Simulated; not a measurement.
A run on YGa3N4 as one 8-atom ordering (Cm) on the wurtzite lattice left the output below. The geometry is the r2SCAN minimum.

Structure:
```xyz
8
Lattice="6.0882 -1.6677 -0.0249 6.0882 1.6677 -0.0249 -2.6934 0.0000 5.1299" Properties=species:S:1:pos:R:3 pbc="T T T"
Ga   -0.9511    0.0000    1.6373
Ga    0.6195    0.0000    4.6813
N     9.5544    0.0000    0.5623
N    -1.1970    0.0000    3.7129
Ga    3.8819    0.0000    4.3009
Y     8.0188    0.0000    2.1473
N     2.1337    0.0000    3.5053
N     6.0664    0.0000    1.0930
```

The log, with set-up remarks and timings taken out:
```
scf.n_extra_bands = 6 over 35 filled bands (N_el = 70.0): the run solves 41 bands
Pseudopotential: Ga, paw, valence charge 13, recommended cutoff 500 eV (meta_gga)
Pseudopotential: N, paw, valence charge 5, recommended cutoff 500 eV (meta_gga)
Pseudopotential: Y, paw, valence charge 11, recommended cutoff 500 eV (meta_gga)
Functional definition: r2SCAN
Crystal: 8 atoms, lattice volume = 103.946 Å³
Basis set: ecut = 500 eV, 2635 PW (Γ)
Bands: 41, of which v1, the nominal top of the filled ones, is band 35 counted from 1 (34 counted from 0)
Symmetry: 2 space group operations
Space group: Cm (ITA 8)
k-points: 114 of 384 (time reversal used)
preconditioner: auto → Resta (q_TF=auto, 2.554 Å⁻¹)  ε∞=4.5  [insulator: Δε(μ)=1.693 eV  ℏωp=30.0 eV]
SCF 1 converged in 8 iterations: F = -16775.875800 eV  dr2 = 7.15e-8
NSCF: frozen V_eff on 9 k-points
Free energy (F): -16775.875800 eV
Fermi energy:    9.068330 eV
--- Forces (eV/Å), atoms counted from 1 ---
  atom   1  Ga    -0.00012      0.00000      0.00006
  atom   2  Ga    -0.00051      0.00000      0.00005
  atom   3  N       0.00087      0.00000      0.00089
  atom   4  N       0.00025      0.00000      0.00029
  atom   5  Ga    -0.00008      0.00000    -0.00100
  atom   6  Y       0.00004      0.00000      0.00082
  atom   7  N     -0.00086      0.00000    -0.00049
  atom   8  N       0.00035      0.00000    -0.00064
--- Stress (GPa, compression-positive) ---
       -0.004690       0.000000       0.000610
        0.000000      -0.001970       0.000000
        0.000610       0.000000      -0.004279
  P = ⅓ Tr σ = -0.0036 GPa (-0.036 kbar)
--- Band table (eV; the first three rows and the last of 114) ---
  k-point 0: bands = […, 7.8377, 8.2039, 8.2283, 8.6688, 8.7009, 8.7154, 10.7840, 13.0016, 13.1900, 13.8435, …]
  k-point 1: bands = […, 7.5900, 8.0680, 8.2356, 8.2511, 8.7239, 8.7706, 11.4965, 12.9867, 13.3420, 14.2049, …]
  k-point 2: bands = […, 7.4011, 7.8271, 8.0037, 8.0584, 8.8693, 8.9755, 12.6278, 13.0341, 14.0414, 14.6307, …]
  k-point 113: bands = […, 7.6525, 7.7493, 8.1359, 8.2782, 8.6781, 8.7041, 12.9469, 13.5407, 14.6129, 14.8725, …]
```

bands.tsv, columns around the gap (it counts bands from 0):
```tsv
# k_distance	band_30	band_31	band_32	band_33	band_34	band_35	band_36	band_37	band_38
# fermi_ev = 9.068330
# [0, 0, 0] at k_distance = 0.000000
# [-0.2740312961, 0.2740312961, 0] at k_distance = 1.032458
# [0.2740312961, 0.7259687039, 0] at k_distance = 1.643950
# [0.5, 0.5, 0] at k_distance = 2.495324
# [0.5, 0.5, -0.5] at k_distance = 3.109053
# [0.2503713842, 0.7496286158, -0.5] at k_distance = 4.049570
# [-0.2503713842, 0.2503713842, -0.5] at k_distance = 4.633641
# [0, 0, -0.5] at k_distance = 5.576957
# [0, 0.5, -0.5] at k_distance = 6.563105
# levels_relative_to = fermi_ev
0.000	-0.864	-0.840	-0.400	-0.367	-0.353	1.716	3.933	4.122	4.775
1.032	-2.123	-1.638	-1.056	-0.526	-0.348	4.561	4.907	5.456	6.180
1.644	-2.123	-1.638	-1.056	-0.526	-0.348	4.561	4.907	5.456	6.180
2.495	-1.116	-1.025	-0.712	-0.362	-0.341	3.554	3.808	4.807	5.358
3.109	-1.319	-0.932	-0.790	-0.390	-0.364	3.879	4.472	5.545	5.804
4.050	-1.819	-1.691	-1.269	-0.457	-0.149	3.890	3.987	4.826	5.607
4.634	-1.819	-1.691	-1.269	-0.457	-0.149	3.890	3.987	4.826	5.607
5.577	-1.341	-1.288	-1.107	-0.116	0.000	4.083	4.266	5.468	5.629
6.563	-1.963	-1.850	-1.234	-0.465	-0.122	4.022	4.280	4.736	5.543
```
In order the rows are Γ, C, C₂, Y₂, M₂, D, D₂, A, L₂.

Q: Which of these blocks stood in the input: relax, gw, phonons, dielectric, magnetization (spin_orbit)?

A: None of them. A single point prints forces and stress when the output block asks for them.

Q: Which k mesh was typed?

A: 8×8×6, Γ-centred. The answer isn't unique; the calculation gave this one.

Q: How were the bands filled?

A: Fixed occupations.

Command: `dft run input.yaml --threads 4 --pin off --max-ram 6451MiB --backend cpu --events-out ev --progress --plain --runs-dir out`. It took 30 s on 4 threads of Arm Neoverse V1, with other jobs on the host; peak host memory 1 GiB.

The cell comes from a prototype generator: it can be a known phase or a hypothetical one. Spin polarisation is off.
